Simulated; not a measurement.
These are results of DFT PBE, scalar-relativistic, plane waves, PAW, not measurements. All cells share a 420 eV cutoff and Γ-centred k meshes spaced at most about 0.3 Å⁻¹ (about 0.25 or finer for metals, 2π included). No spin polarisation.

All energies are static (0 K, no zero-point motion).

Two forms of Li4SiN2 were relaxed alike.

A.

```
Li Si N
1.0
    -1.56188    1.56188   14.99735
     1.56188   -1.56188   14.99735
     1.56188    1.56188  -14.99735
Li Si N
8 2 4
Direct
  0.09034 0.09034 0.00000
  0.18448 0.68448 0.50000
  0.65966 0.15966 0.50000
  0.56552 0.56552 0.00000
  0.90966 0.90966 0.00000
  0.31552 0.81552 0.50000
  0.84034 0.34034 0.50000
  0.43448 0.43448 0.00000
  0.00000 0.00000 0.00000
  0.75000 0.25000 0.50000
  0.21817 0.21817 0.00000
  0.53183 0.03183 0.50000
  0.78183 0.78183 0.00000
  0.96817 0.46817 0.50000
```

B.

```
Li Si N
1.0
     4.71595   -1.92447    0.00000
     4.71595    1.92447    0.00000
    -3.23634    0.00000    5.06278
Li Si N
4 1 2
Direct
  0.12435 0.12435 0.56186
  0.30142 0.30142 0.08429
  0.80104 0.80104 0.44761
  0.46281 0.46281 0.68850
  0.03869 0.03869 0.06940
  0.23112 0.23112 0.35843
  0.04200 0.04200 0.78990
```

Question: Which is lower in energy, and by how much?

Answer: B is lower, by 196 meV/atom. A has space group I4_1/amd (No. 141), 10.5 Å³/atom and no gap on its mesh; B has space group Cm (No. 8), 13.1 Å³/atom and a gap of 0.77 eV. Counting Li or Si atoms around N (for each partner element, those within 1.25 times its shortest distance or 1.15 times the sum of covalent radii, where it is the nearest in units of that sum or under 1.3), A has N 4 and B has N 6. The lower one is the more open, so pressure narrows the difference. In A, around Li on its first site lie 4 Li at 2.33 Å, 2 N at 2.35 Å, 2 Li at 2.60 Å and 1 Si at 2.71 Å; around Si lie 4 N at 1.83 Å and 2 Li at 2.71 Å; N has 2 Si at 1.83 Å, 2 Li at 1.86 Å and 2 Li at 2.35 Å; 1 more site not described. In B, Li on its first site has 2 N at 1.90–1.96 Å and 1 Si at 2.61 Å; Si has 2 N at 1.70–1.71 Å, 1 Li at 2.43 Å and 1 Li at 2.61 Å; around N on its first site lie 1 Si at 1.71 Å and 5 Li at 1.96–2.08 Å; 4 more sites not described. Origin: A, invented; B, invented, then shaken at random and relaxed again.

Kohn–Sham gaps at this level usually fall short of measured ones. Cells relaxed within their symmetry can be saddle points.
